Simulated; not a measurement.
## ZnPt3 on several prototypes: a ranking of structure types by relaxed energy, step by step

Program: an electronic-structure code, Python API.

The cells in order, each with its output:

**Cell 1**
```python
import warnings

import dft as az
import numpy as np
import spglib
```

**Cell 2**
```python
def reo3(first, second, a):
    return (
        az.Lattice.cubic(a)
        .space_group(221)
        .atom(first, (0, 0, 0))
        .atom(second, (0.5, 0, 0))
    )
```

**Cell 3**
```python
def cu3au(A, B, a):
    return (
        az.Lattice.cubic(a)
        .space_group(221)
        .atom(A, (0, 0, 0))
        .atom(B, (0, 0.5, 0.5))
    )
```

**Cell 4**
```python
def fe3al(first, second, a):
    return (
        az.Lattice.fcc(a)
        .space_group(225)
        .atom(first, (0, 0, 0))
        .atom(second, (0.5, 0.5, 0.5))
        .atom(second, (0.25, 0.25, 0.25))
        .primitive()
    )
```

**Cell 5**
```python
def solve(name, crystal, relax=True):
    calc = crystal.calculation()
    calc = calc.functional("lda")
    calc = calc.basis(260, xc_grid=3).eigensolver("davidson", full_accuracy=True)
    calc = calc.scf(max_iterations=100)
    calc = calc.kpoints(spacing=0.3)
    calc = calc.occupations("cold", width=0.05)
    calc = calc.stress()
    calc = calc.band_table()
    if relax:
        calc = calc.relax(force_tolerance=0.03, cell=True)
    return calc.run()
```

**Cell 6**
```python
def bulk_modulus(name, outcome, step=0.01):
    # B = -V dP/dV from the pressures of two uniformly scaled cells, atoms held at their fractions
    pressure = []
    for factor in (1 - step, 1.0, 1 + step):
        cell = az.Crystal(lattice=az.Lattice.of(outcome.lattice.cell_ang * factor ** (1 / 3)))
        for site in outcome.report["lattice"]["sites"]:
            cell = cell.atom(site["symbol"], site["position_frac"])
        pressure.append(np.trace(solve(name, cell, relax=False).report["stress_gpa"]) / 3)
    slope, bend = (pressure[0] - pressure[2]) / (2 * step), abs(pressure[0] + pressure[2] - 2 * pressure[1])
    # a jump of mesh or basis between the cells shows as a kink: no modulus then
    return float(slope) if bend < 12 * step**2 * abs(slope) + 0.15 and abs(pressure[1]) < 1.5 else float("nan")
```

**Cell 7**
```python
def relaxed_twice(name, crystal):
    # the second pass draws mesh and plane waves anew for the relaxed cell
    first = solve(name, crystal)
    again = az.Crystal(lattice=az.Lattice.of(first.lattice.cell_ang))
    for site in first.report["lattice"]["sites"]:
        again = again.atom(site["symbol"], site["position_frac"])
    return solve(name, again)
```

**Cell 8**
```python
def volume_per_atom(outcome):
    return abs(np.linalg.det(outcome.lattice.cell_ang)) / len(outcome.lattice.sites)
```

**Cell 9**
```python
def pressure_gpa(outcome):
    return float(np.trace(outcome.report["stress_gpa"]) / 3)
```

**Cell 10**
```python
def space_group(outcome):
    sites = outcome.report["lattice"]["sites"]
    kinds = sorted({site["symbol"] for site in sites})
    cell = (outcome.lattice.cell_ang, [site["position_frac"] for site in sites], [kinds.index(site["symbol"]) for site in sites])
    return spglib.get_spacegroup(cell, symprec=0.01)
```

**Cell 11**
```python
# starting lattice constants are rough guesses; the relaxation finds the rest
warnings.simplefilter("ignore", az.DeckWarning)
```

**Cell 12**
```python
phases = {}
phases["ReO3"] = reo3("Zn", "Pt", 4.25)
phases["Cu3Au"] = cu3au("Zn", "Pt", 3.89)
phases["Fe3Al"] = fe3al("Zn", "Pt", 6.18)
```

**Cell 13**
```python
done = {name: relaxed_twice(name, crystal) for name, crystal in phases.items()}
```

**Cell 14**
```python
energy = {name: o.report["energy_sigma0_ev"] / len(o.lattice.sites) for name, o in done.items()}
lowest = min(energy.values())
rows = [(name, len(o.lattice.sites), 1000 * (energy[name] - lowest), volume_per_atom(o), pressure_gpa(o), space_group(o), bulk_modulus(name, o)) for name, o in done.items()]
rows.sort(key=lambda row: row[2])
print("     phase       atoms  dE (meV/atom)  V (A^3/atom)     P (GPa)  space group     B (GPa)")
for row in rows:
    print(f"{str(row[0]):>10}  {row[1]:10d}  {row[2]:13.1f}  {row[3]:12.3f}  {row[4]:10.2f}  {str(row[5]):>11}  {row[6]:10.0f}")
```
Output:
```text
     phase       atoms  dE (meV/atom)  V (A^3/atom)     P (GPa)  space group     B (GPa)
     Cu3Au           4            0.0        14.521        0.03  Pm-3m (221)         251
     Fe3Al           4          184.9        14.729       -0.03  Fm-3m (225)         199
      ReO3           4         1950.6        23.082        0.05  Pm-3m (221)          96
```

Notes:
- The settings weren't tested for convergence.
- The cutoff lies under the one recommended for these potentials.
- Spin is left out of this run.
- Under the recommended cutoff a pressure can be off by several GPa, even in sign.
- For the metals among these phases the mesh is modest: differences between phases can be off by up to 40 meV an atom.
- Pressure is positive in compression.
- Spin-orbit coupling, which matters for elements this heavy, is left out.
- The cells are built on prototypes, so most aren't the phase found in nature. Rows bear the name of their start, and a relaxation keeps or raises the symmetry. Differences under about 40 meV an atom lie within the error of mesh and functional.
- The script silences the warnings on its input, which a real study should read.
- Run time: 110 s on 1 thread of Intel(R) Xeon(R) 6975P-C (Granite Rapids) (shared host), peak memory 0.42 GiB.
